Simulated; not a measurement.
## Polymorphs of PrWS4

All numbers below come from DFT PBE, scalar-relativistic, plane waves, PAW, and for the lanthanide a 4f-in-core norm-conserving potential. All cells share a 660 eV cutoff and Γ-centred k meshes spaced at most about 0.3 Å⁻¹ (about 0.25 or finer for metals, 2π included). Spin is collinear in cells that carry moments; the others ran without spin or lost their moments.

The zero of energy is the elements' standard structures at the same level; no fitted shifts are applied.

All energies are static (0 K, no zero-point motion). The comparison covers the computed candidates alone. These runs have no spin–orbit coupling, which can matter for W. In P6/mmm an odd number of valence electrons (the lanthanide is held trivalent, its 4f shell in the core) allows no gap without spin; another valence of the lanthanide, a larger cell or a magnetic state could open one. A magnetic state wasn't ruled out in cells without spin, among them P6/mmm. The reference form of S is held partly by dispersion forces, which this level lacks. The magnetic state reached may not be the lowest.

Invented guesses were relaxed alike, and ends that match in structure, energy and magnetic state were merged. ΔE counts from the first row. Coordination counts S atoms around Pr and W (those within 1.25 times the shortest such distance or 1.15 times the sum of covalent radii, 1.27 where that leaves under three; the shortest distance is added where it exceeds 1.18 times the sum of covalent radii). The ends were matched against large subsets of the Crystallography Open Database and the Materials Project, so a missing match doesn't prove that a structure is unreported.

```csv
#,reached from,type and space group,atoms,Å³/atom,coordination,ΔE (meV/atom),gap on mesh (eV),moments,in databases
1,MgTiH4 type (P4/mmm),P4/mmm (No. 123),6,21.3,"Pr 8, W 8",0,0.00,"parallel, 0.9 μB",no match
2,ZrNbB4 type (P6/mmm),P6/mmm (No. 191),6,17.8,"Pr 12, W 12",716,0.00,none,no match
3,YMgCu4 type (F-43m),F-43m (No. 216),6,19.1,"Pr 12, W 12 from 3.2 Å",1466,0.00,"parallel, 2.7 μB",no match
```

The lowest: Space group P4/mmm (No. 123), tetragonal, a = 4.380 Å, c = 6.652 Å. Pr has 8 S at 2.91 Å; S is surrounded by 2 W at 2.60 Å, 1 S at 2.82 Å, 2 Pr at 2.91 Å and 4 S at 3.10 Å; W has 8 S at 2.60 Å. Its energy over the elements is −0.65 eV/atom. It lies below the elements, which doesn't yet make it stable against other compounds or structures. An observed structure of this formula, if there is one, may be missing.

```
Pr S W
1.0
     4.38030    0.00000    0.00000
     0.00000    4.38030    0.00000
     0.00000    0.00000    6.65180
Pr S W
1 4 1
Direct
  0.00000 0.00000 0.00000
  0.00000 0.50000 0.71189
  0.50000 0.00000 0.71189
  0.00000 0.50000 0.28811
  0.50000 0.00000 0.28811
  0.50000 0.50000 0.50000
```

The second: Space group P6/mmm (No. 191), hexagonal, a = 4.347 Å, c = 6.534 Å. Pr has 12 S at 3.13 Å and 2 W at 3.27 Å; W has 12 S at 2.87 Å and 2 Pr at 3.27 Å; S is surrounded by 3 S at 2.51 Å, 1 S at 2.78 Å, 3 W at 2.87 Å and 3 Pr at 3.13 Å. Counting S atoms around Pr and W, the first has Pr 8, W 8 and the second has Pr 12, W 12. Cells relaxed within their symmetry can be saddle points.

```
Pr W S
1.0
     4.34720    0.00000    0.00000
    -2.17360    3.76478    0.00000
     0.00000    0.00000    6.53398
Pr W S
1 1 4
Cartesian
  0.0000 0.0000 3.2670
  0.0000 0.0000 0.0000
  0.0000 2.5099 5.1450
  0.0000 2.5099 1.3890
  2.1736 1.2549 5.1450
  2.1736 1.2549 1.3890
```

Some candidate types were left out of the draw beforehand, so a known form may be missing.

The lanthanide is trivalent by construction, without f bands, f moments or other valences. The reference runs of the other elements, and any phases without the lanthanide, used 420 eV, which shifts energies against them by under 10 meV/atom. The lanthanide's reference is the lowest of its hcp, dhcp and fcc cells.
